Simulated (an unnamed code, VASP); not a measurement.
# One calculation of MnS2, two programs

```
Mn S
1.0
     0.00000    2.85215    2.85215
     2.85215    0.00000    2.85215
     2.85215    2.85215    0.00000
Mn S
1 2
Direct
  0.00000 0.00000 0.00000
  0.25000 0.25000 0.25000
  0.75000 0.75000 0.75000
```

Measurements of this composition are mostly on another form, of space group No. 205.

Alike in both runs: task band structure; functional BLYP; k mesh 6 × 6 × 6; occupations fermi-dirac, width 0.05 eV; collinear spin, ferromagnetic start.

|  | VASP | unnamed code |
| --- | --- | --- |
| version | VASP 6.6.1 | unnamed code |
| potentials or method | VASP PAW PBE potentials, release 64 (Mn_pv, S) | unnamed-code PAW |
| plane-wave cutoff (eV) | 520 | 420 |
| valence electrons in the cell | 25 | 27 |

|  | VASP | unnamed code | unnamed code less VASP |
| --- | --- | --- | --- |
| gap on the k mesh at the Fermi level (eV) | none | none | - |
| pressure (GPa) | 9.4 | 9.6 | +0.13 |
| net moment per atom (μB) | 0.65 | 0.65 | +0.002 |
| size of the moment on the site where the two differ most (μB) | 2.26 | 2.21 | -0.052 |

Site moments also hang on the region over which each program counts them. A gap of «none» marks a metal or a gap that the smearing closes. With one functional, cell and mesh, what is left measures potentials, basis and numerics. The two sets of potentials don't hold the same shells in valence.

Caveats: a cell with one magnetic atom can't hold antiferromagnetic order, which such compounds often take; semilocal functionals often make such compounds metallic where correlation or magnetic order opens a gap, which also shifts bond lengths; the PAW data sets were made with another functional, which shifts forces and pressure a little (VASP); the PAW data sets come from PBE, with cores solved anew for the run's functional, which leaves a small shift of forces and pressure (unnamed code).

Time and hardware:

- unnamed code: 5.2 s of wall time on 2 threads of an Arm Neoverse V2, started by `dft run input.yaml --threads 2 --pin off --max-ram 5632MiB --backend cpu --events-out ev --progress --plain --runs-dir out`.

Each time is that of a single run on a host shared with other jobs, which can slow it. A time includes anything else that the run computed. The unnamed code was a development build. These times show the scale of the cost.
